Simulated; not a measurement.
An axial Ising model for the polytypes of BN

These are results of DFT PBE, scalar-relativistic, plane waves, PAW, not measurements.

Cutoff 420 eV, Γ-centred meshes of like density (12×12×4 for the 6-atom cell), Gaussian smearing of 0.02 eV, energies at zero smearing and 0 K, each start's symmetry kept, no spin polarisation.

Close-packed stackings of BN (double layers of a tetrahedral net) were relaxed in cell and atoms. Energies are per layer, over the stacking AB. Give each step between layers a spin, σ = +1 for A→B, B→C, C→A and −1 for the reverse, and write the energy per layer as E = E₀ − J₁⟨σᵢσᵢ₊₁⟩ − J₂⟨σᵢσᵢ₊₂⟩.

| stacking | ⟨σᵢσᵢ₊₁⟩ | ⟨σᵢσᵢ₊₂⟩ | E − E(AB) (meV/layer) |
| --- | --- | --- | --- |
| AB | -1 | 1 | 0 |
| ABC | 1 | 1 | -34.4 |
| ABCABCB | 0.429 | -0.143 | -26.3 |
| ABACACAC | -0.5 | 0 | -10.0 |
| ABCBABACB | 0.111 | -0.333 | -21.1 |
| ABCACBABCB | 0.2 | -0.6 | -23.1 |

**Question.** Fit J₁ and J₂, and predict the energy of ABCBAB.

**Answer.** Over AB the model reads ΔE = −J₁(⟨σᵢσᵢ₊₁⟩ + 1) − J₂(⟨σᵢσᵢ₊₂⟩ − 1). Least squares on the 5 rows under AB gives J₁ = 17.19 and J₂ = -1.52 meV, with a residual of 0.05 meV rms. For ABCBAB the averages are -0.333 and -0.333, so ΔE = -13.5 meV a layer; the calculation gives -13.4. The two couplings carry this family well.

**Question.** Which of AB, ABC, ABAC and ABCACB does the model put lowest, and what do isolated faults cost in ABC stacking?

**Answer.** Over AB the four lie at 0, −2J₁, −J₁ + 2J₂ and (4/3)(J₂ − J₁): AB 0.0, ABC -34.4, ABAC -20.2, ABCACB -24.9 meV a layer, so ABC is lowest. A fault turns some spins; counting the pairs that change sign and dividing by the area of a layer's cell, (√3/2)a² = 5.67 Å² with the cells' mean a = 2.559 Å (1 meV/Å² = 16.02 mJ/m²): intrinsic stacking fault 4(J₁ + J₂) = 62.7 meV, 177 mJ/m²; extrinsic fault 4(J₁ + 2J₂) = 56.6 meV, 160 mJ/m²; twin boundary 2(J₁ + 2J₂) = 28.3 meV, 80 mJ/m². These are model values: no fault cell was computed here.

Cost: 6 runs of about 22 core-minutes in all, on Arm Neoverse N1 (shared hosts).

Among these tetrahedral stackings, the cubic ABC sequence is lowest and wurtzite-like AB highest, and the energy falls steadily as more neighbouring steps run the same way. The local cause is probably the bond conformation across each layer: cubic stacking staggers the bonds, while hexagonal stacking eclipses them and brings third-neighbour B and N closer. In strongly ionic compounds the attraction between these unlike atoms favours wurtzite; in BN, with its short and largely covalent bonds, repulsion between the eclipsed bonds appears to outweigh it.

The negative J₂ slightly favours opposite second-neighbour steps, which makes the extrinsic fault cheaper than the intrinsic one. It is far too small against J₁ to stabilise a mixed stacking, unlike in SiC, where competing couplings leave several polytypes nearly degenerate. The good prediction for ABCBAB, which was outside the fit, supports the short range of the interaction. The ordering says nothing about stability against layered, sp²-bonded BN, which lies outside this family.
